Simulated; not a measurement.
Method: DFT PBE, scalar-relativistic, plane waves, PAW. All cells share a 420 eV cutoff and Γ-centred k meshes spaced at most about 0.3 Å⁻¹ (about 0.25 or finer for metals, 2π included). Spin is collinear in cells that carry moments; the others ran without spin or lost their moments.

All energies are static (0 K, no zero-point motion).

Two forms of TaGe3Ru were relaxed alike.

A. (no moments)

```cif
data_structure
_symmetry_space_group_name_H-M 'Pm-3m'
_symmetry_Int_Tables_number 221
_cell_length_a 4.6925
_cell_length_b 4.6925
_cell_length_c 4.6925
_cell_angle_alpha 90.000
_cell_angle_beta 90.000
_cell_angle_gamma 90.000
_cell_volume 103.33
loop_
_atom_site_label
_atom_site_type_symbol
_atom_site_symmetry_multiplicity
_atom_site_Wyckoff_symbol
_atom_site_fract_x
_atom_site_fract_y
_atom_site_fract_z
_atom_site_occupancy
Ta1 Ta 1 a 0.00000 0.00000 0.00000 1
Ge1 Ge 3 c 0.00000 0.50000 0.50000 1
Ru1 Ru 1 b 0.50000 0.50000 0.50000 1
```

B. (parallel moments up to 2.5 μB)

```cif
data_structure
_symmetry_space_group_name_H-M 'Pm-3m'
_symmetry_Int_Tables_number 221
_cell_length_a 4.9520
_cell_length_b 4.9520
_cell_length_c 4.9520
_cell_angle_alpha 90.000
_cell_angle_beta 90.000
_cell_angle_gamma 90.000
_cell_volume 121.44
loop_
_atom_site_label
_atom_site_type_symbol
_atom_site_symmetry_multiplicity
_atom_site_Wyckoff_symbol
_atom_site_fract_x
_atom_site_fract_y
_atom_site_fract_z
_atom_site_occupancy
Ta1 Ta 1 a 0.00000 0.00000 0.00000 1
Ge1 Ge 3 d 0.50000 0.00000 0.00000 1
Ru1 Ru 1 b 0.50000 0.50000 0.50000 1
```

Question: Which placement of the atoms is lower in energy, and by how much?

Answer: A is lower, by 178 meV/atom. The two share one framework of sites and differ in which element sits where. A has the antiperovskite type, space group Pm-3m (No. 221), 20.7 Å³/atom and no gap on its mesh; B has the antiperovskite type, space group Pm-3m (No. 221), 24.3 Å³/atom and no gap. Counting Ge atoms around Ru and Ta (those within 1.25 times the shortest such distance or 1.15 times the sum of covalent radii; the shortest distance is added where it is long for a bond), A has Ta 12, Ru 6 and B has Ta 6, Ru 12 from 3.5 Å. Their magnetic states differ too. The denser one is the lower, and pressure would at first widen the difference. Even the lower one lies +1.00 eV/atom against the reference forms of the elements (uncorrected), so neither is stable at this level. Both come from invented guesses. The lowest form computed isn't among them: it has space group P4mm (No. 99), 18.7 Å³/atom and lies 0.81 eV/atom below the best shown.

Spin–orbit coupling, which can matter for Ta, is left out. Another magnetic order may lie lower.
